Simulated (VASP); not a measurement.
# MoS₂: relaxed cell and band gap, by functional

MoS₂, P6_3/mmc (no. 194), 6 atoms in the cell.

| Functional | Volume (Å³/atom) | Change from the starting volume (fraction) | Gap, path and mesh (eV) | Time (s) |
|---|---|---|---|---|
| vdW-DF2 | 20.08 | 0.124 | 0.79 | 1223 |
| rev-vdW-DF2 | 17.88 | 0.001 | 0.87 | 460 |
| vdW-DF-cx | 17.58 | -0.016 | 0.86 | 1004 |
| vdW-DF3-opt1 | 17.67 | -0.011 | 0.85 | 947 |
| vdW-DF3-opt2 | 17.72 | -0.008 | 0.84 | 1161 |

## Input of the first row

INCAR.step1:
```
SYSTEM = MoS2
  AGGAC = 0.0
  ALGO = Normal
  EDIFF = 1E-7
  EDIFFG = -0.002
  ENCUT = 600
  GGA = ML
  GGA_COMPAT = .False.
  IBRION = 2
  ISIF = 3
  ISMEAR = 0
  KPAR = 4
  LASPH = .True.
  LCHARG = .False.
  LREAL = .False.
  LUSE_VDW = .True.
  LWAVE = .False.
  NELM = 150
  NSW = 60
  PREC = Accurate
  SIGMA = 0.02
  ZAB_VDW = -1.8867
```

INCAR.step2, as INCAR.step1 but for:
```
- NSW = 60
+ NSW = 40
```

INCAR.step3, as INCAR.step2 but for:
```
- EDIFFG = -0.002
- IBRION = 2
- ISIF = 3
- NSW = 40
+ ISIF = 2
+ NBANDS = 35
```

KPOINTS:
```
k-points
0
Gamma
  7 7 2
```

KPOINTS_OPT:
```
path GMKGALHA,LM,KH
8
line-mode
reciprocal
 0.0000000000  0.0000000000  0.0000000000  G
 0.5000000000  0.0000000000  0.0000000000  M

 0.5000000000  0.0000000000  0.0000000000  M
 0.3333333333  0.3333333333  0.0000000000  K

 0.3333333333  0.3333333333  0.0000000000  K
 0.0000000000  0.0000000000  0.0000000000  G

 0.0000000000  0.0000000000  0.0000000000  G
 0.0000000000  0.0000000000  0.5000000000  A

 0.0000000000  0.0000000000  0.5000000000  A
 0.5000000000  0.0000000000  0.5000000000  L

 0.5000000000  0.0000000000  0.5000000000  L
 0.3333333333  0.3333333333  0.5000000000  H

 0.3333333333  0.3333333333  0.5000000000  H
 0.0000000000  0.0000000000  0.5000000000  A

 0.5000000000  0.0000000000  0.5000000000  L
 0.5000000000  0.0000000000  0.0000000000  M

 0.3333333333  0.3333333333  0.0000000000  K
 0.3333333333  0.3333333333  0.5000000000  H
```

POSCAR.step1:
```
MoS2
1.0
    3.1690000000      0.0000000000      0.0000000000
   -1.5845000000      2.7444345046      0.0000000000
    0.0000000000      0.0000000000     12.3240000000
Mo S
2 4
Direct
    0.6666666667      0.3333333333      0.7500000000
    0.3333333333      0.6666666667      0.2500000000
    0.6666666667      0.3333333333      0.3770000000
    0.3333333333      0.6666666667      0.8770000000
    0.6666666667      0.3333333333      0.1230000000
    0.3333333333      0.6666666667      0.6230000000
```

Commands (each step's output is kept before the next begins):
```
cat potpaw_PBE.64/Mo_sv/POTCAR potpaw_PBE.64/S/POTCAR > POTCAR
cp INCAR.step1 INCAR
cp POSCAR.step1 POSCAR
mpirun -np 4 vasp_std > vasp.out
cp CONTCAR POSCAR
rm WAVECAR CHG
cp INCAR.step2 INCAR
mpirun -np 4 vasp_std > vasp.out
cp CONTCAR POSCAR
rm WAVECAR CHG
cp INCAR.step3 INCAR
mpirun -np 4 vasp_std > vasp.out
```

Changes of the last row against the first:
```
(all steps)
- GGA = ML
+ GGA = MK
+ PARAM1 = 0.1234568
+ PARAM2 = 0.58
+ IVDW_NL = 4
```

VASP 6.6.1 took 1223 s on 4 cores (AMD EPYC 9R45 (Zen 5)), a shared host.
